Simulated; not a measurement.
# CaS: from Born charge to LO–TO splitting and polaron coupling

The calculation used DFT PBE, scalar-relativistic, plane waves, PAW. Settings: 420 eV plane-wave cutoff, Γ-centred 6×6×6 mesh, fixed occupations. No spin polarisation. Phonons by linear response, acoustic sum rule imposed.

The cell is fixed (symmetry leaves no force on the atoms) and stands under -0.1 GPa:
```
Ca S
1.0
     0.00000    3.15430    3.15430
     3.15430    0.00000    3.15430
     3.15430    3.15430    0.00000
Ca S
1 1
Direct
  0.00000 0.00000 0.00000
  0.25000 0.25000 0.25000
```

The cell is the ideal cubic zincblende prototype; this isn't the usual structure of the compound.

Linear response gives ν_TO = 252.4 cm⁻¹, Born charges ±1.999 e (positive on Ca) and ε∞ = 3.595. The primitive cell holds 62.768 Å³, and the masses are 40.078 and 32.060 amu.

Question: Find ν_LO and the static dielectric constant.

Answer: The long-wave field adds a restoring force: ω_LO² − ω_TO² = Z*²e²/(ε_vac ε∞ μV). In these units ν_LO² − ν_TO² = 4.92064×10⁷ Z*²/(μ V ε∞) cm⁻², with μ = m₁m₂/(m₁ + m₂) = 17.812 amu: 48947 cm⁻². So ν_LO = √(252.4² + 48947) = 335.6 cm⁻¹, and the run gives 335.6. Lyddane–Sachs–Teller then gives ε0 = ε∞ (ν_LO/ν_TO)² = 6.36, against 6.36 in the run (it forms both from the same three quantities, so the match checks the arithmetic only). Between ν_TO and ν_LO the dielectric function is negative and an undamped crystal reflects fully: a reststrahlen band from 29.8 to 39.6 μm.

Question: What do the Clausius–Mossotti polarisability and the Szigeti charge come to?

Answer: With the Lorentz local field, α = (3V/4π)(ε∞ − 1)/(ε∞ + 2) = 6.95 Å³ for the pair, and e_S = 3Z*/(ε∞ + 2) = 1.07 e. The Born charge includes the electrons' response to the dipole's own local field, and e_S takes that enhancement out. The Lorentz field assumes point-like polarisable ions, a fair picture at this small ε∞.

Question: How strongly does a slow electron couple to the LO mode?

Answer: For one isotropic parabolic band, Fröhlich's constant is α_F = (1/ε∞ − 1/ε0) √(m* Ry/ħω_LO), with Ry = 13.606 eV, ħω_LO = 41.6 meV and m* in free-electron masses: α_F = 0.1209 × 18.08 × √m* = 2.19 √m*. The band mass isn't part of this run; for m* = 0.1, 0.3 and 1 it gives 0.69, 1.20, 2.19. In weak coupling the polaron lies α_F ħω_LO below the band edge (50 meV at m* = 0.3) with a mass m*(1 + α_F/6); past α_F of about 5 or 6 that expansion fails. A semilocal functional's ε∞ tends to be too large, which taken alone lowers α_F.

Cost: 1 run of about 0.4 core-minutes, on Intel Xeon Platinum 8375C (Ice Lake) (shared hosts).